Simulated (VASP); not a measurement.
Write the native input for VASP 6.6.1 that does the following.

```
Task                   : single point
Functional             : PBE
Potentials or basis    : VASP PAW PBE potentials, release 64 (Be, Se)
Cutoff                 : 520 eV
k mesh                 : 10 × 10 × 10
Occupations            : fermi-dirac, width 0.02 eV
Spin                   : no spin polarisation
Dipole correction      : no
Further INCAR settings : ALGO = Normal; EDIFF = 1e-06; NBANDS = 11
```

The structure of BeSe lies in POSCAR:

```
BeSe
1.0
    0.0000000000      2.5565510636      2.5565510636
    2.5565510636      0.0000000000      2.5565510636
    2.5565510636      2.5565510636      0.0000000000
Be Se
1 1
Direct
    0.0000000000      0.0000000000      0.0000000000
    0.5000000000      0.5000000000      0.5000000000
```

The cell was built by a generator and needn't be a form met in nature.

The cell isn't the ideal one: hydrostatic strain +4.0%.

One way to write it, as run:

INCAR

```
SYSTEM = BeSe
  PREC = Accurate
  ENCUT = 520
  EDIFF = 1E-6
  ISMEAR = -1
  SIGMA = 0.02
  LREAL = .FALSE.
  LASPH = .TRUE.
  NELM = 60
  ALGO = Normal
  ISIF = 2
  LWAVE = .FALSE.
  LCHARG = .FALSE.
  GGA = PE
  NBANDS = 11
```

KPOINTS

```
Automatic mesh
0
G
  10 10 10
  0 0 0
```

Potentials or basis: VASP PAW PBE potentials, release 64 (Be, Se).

The run is started by

```bash
$ cat potpaw_PBE.64/Be/POTCAR potpaw_PBE.64/Se/POTCAR > POTCAR
$ mpirun -np 1 vasp_std > vasp.out
```

It gave:

```
Pressure               : -8.0 GPa
Band gap on the k mesh : none (metal or under the smearing width)
```

Wall time 14 s on 1 thread of Intel(R) Xeon(R) Platinum 8375C CPU @ 2.90GHz (Ice Lake), on a shared host, peak memory 0.16 GiB.
